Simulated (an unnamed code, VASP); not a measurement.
# GeSe in VASP and in the unnamed code

```
Ge Se
1.0
     0.00000    2.78056    2.78056
     2.78056    0.00000    2.78056
     2.78056    2.78056    0.00000
Ge Se
1 1
Cartesian
  0.0000 0.0000 0.0000
  2.7806 2.7806 2.7806
```

Alike in both runs: task single point; functional HF; k mesh 6 × 6 × 6; no spin polarisation.

|  | VASP | unnamed code |
| --- | --- | --- |
| version | VASP 6.6.1 | unnamed code |
| potentials or method | VASP PAW PBE potentials, release 64 (Ge_d, Se) | scalar-relativistic, plane waves, PAW |
| plane-wave cutoff (eV) | 520 | 420 |
| occupations | gaussian, width 0.01 eV | fixed |
| valence electrons in the cell | 20 | 30 |

|  | VASP | unnamed code | unnamed code less VASP |
| --- | --- | --- | --- |
| gap on the k mesh at the Fermi level (eV) | 4.28 | 4.21 | -0.072 |
| least direct gap on the mesh (eV) | 4.28 | 4.21 | -0.072 |

The two sets of potentials don't hold the same shells in valence.

 A k mesh can miss the band edges.

How long it took:

|  | VASP | unnamed code |
| --- | --- | --- |
| wall time | not given | 62 s |
| run on | 1 core | 2 threads |
| processor | Intel Xeon Platinum 8488C (Sapphire Rapids) | Arm Neoverse V2 |
| launch command | `mpirun -np 1 vasp_std > vasp.out` | `dft run input.yaml --threads 2 --pin off --max-ram 5120MiB --backend cpu --events-out ev --progress --plain --runs-dir out` |

Each run was timed once on a shared host, so it is rough. A time includes anything else that the run computed. The unnamed code was a development build. These times show the scale of the cost.
